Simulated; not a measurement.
**MnGa: magnetic states**

An exercise on one series of results from a longer session: the logs are not shown, and one member is left open.

Program: an electronic-structure code. Level of theory: DFT PBE, scalar-relativistic, plane waves, PAW. These are calculated values, not measurements.

1 further run of the same task is left out (it didn't finish).

### The structure to begin with

It takes space group R-3m (No. 166, trigonal). The conventional cell has a = 2.679 Å, b = 2.679 Å, c = 13.126 Å, α = 90.00°, β = 90.00°, γ = 120.00°. Mn (site symmetry -3m) is surrounded by 6 Mn at 2.68 Å and 6 Ga at 2.68 Å. Around Ga (site symmetry -3m) lie 6 Ga at 2.68 Å and 6 Mn at 2.68 Å.

Structure file:

```
Mn Ga
1.0
     1.89454    1.89454    3.78907
     1.89454    3.78907    1.89454
     3.78907    1.89454    1.89454
Mn Ga
1 1
Direct
  0.00000 0.00000 0.00000
  0.50000 0.50000 0.50000
```

This is a hypothetical structure, made by putting the elements on a prototype's sites.

The first run:

(A quick probe on a coarse mesh, which set the mesh and smearing, is not shown.)

input.yaml reads:

```yaml
crystal:
  lattice:
    - [1.8945364744, 1.8945364744, 3.7890729487]
    - [1.8945364744, 3.7890729487, 1.8945364744]
    - [3.7890729487, 1.8945364744, 1.8945364744]
  atoms:
    - { symbol: Mn, position: [0.0, 0.0, 0.0], spin: 2.76 }
    - { symbol: Ga, position: [0.5, 0.5, 0.5] }
basis:
  ecutwfc: 420
kpoints:
  mp_grid: { grid: [18, 18, 18] }
hamiltonian:
  xc: pbe
scf:
  occupations: { method: gaussian, width: 0.1 }
output:
  forces: true
  stress: true
  eigenvalues: true
  populations: true
magnetization:
  spin_polarized: true
relax:
  adjacent_minimum: "off"
  f_tol: 0.01
  max_steps: 80
  cell: { stress_tol: 0.05 }
```

The run is started by

```console
$ dft run input.yaml --threads 1 --pin off --max-ram 2560MiB --backend cpu --events-out ev --progress --plain --runs-dir out
```

Steps of the session up to this table: The relaxation; Magnetic start: no spin polarisation; Start: ferromagnetic; Start: large parallel starting moments; Magnetic start: antiferromagnetic, doubled cell, propagation vector (0, 0, 1/2); Magnetic start: antiferromagnetic, doubled cell, propagation vector (0, 1/2, 1/2); Magnetic start: antiferromagnetic, doubled cell, propagation vector (1/2, 1/2, 1/2); Start: small parallel starting moments.

One of the session's tables, all rows but one given; the rest of the session is left out.

It belongs to the step «The magnetic starts in order of energy». 

```
                                                              start  energy above the lowest (meV/atom)  pressure (GPa)
  antiferromagnetic, doubled cell, propagation vector (0, 1/2, 1/2)                                0.00            -1.4
                                                      ferromagnetic                                0.27             0.0
                                    large parallel starting moments                                0.27             0.0
                                    small parallel starting moments                                0.27             0.0
antiferromagnetic, doubled cell, propagation vector (1/2, 1/2, 1/2)                                13.1            -0.5
    antiferromagnetic, doubled cell, propagation vector (0, 0, 1/2)                                   ?               ?
                                                            no spin                                 218           -13.7
```

Estimate the missing values for antiferromagnetic, doubled cell, propagation vector (0, 0, 1/2).

As computed: energy above the lowest (meV/atom): 16.9; pressure (GPa): -2.0. In the column «energy above the lowest (meV/atom)» it lies between antiferromagnetic, doubled cell, propagation vector (1/2, 1/2, 1/2) (13.1) and no spin (218).

Wall times, where recorded: PBE single point (8 runs, 2 to 4 atoms), 7.1 s to 2.7 min each; PBE cell relaxation (2 atoms), 8.4 min. They ran on one thread of Intel Xeon Platinum 8259CL (Skylake/Cascade Lake). The times give a sense of scale, and aren't a controlled comparison. The hosts were shared, and the program was a development build.
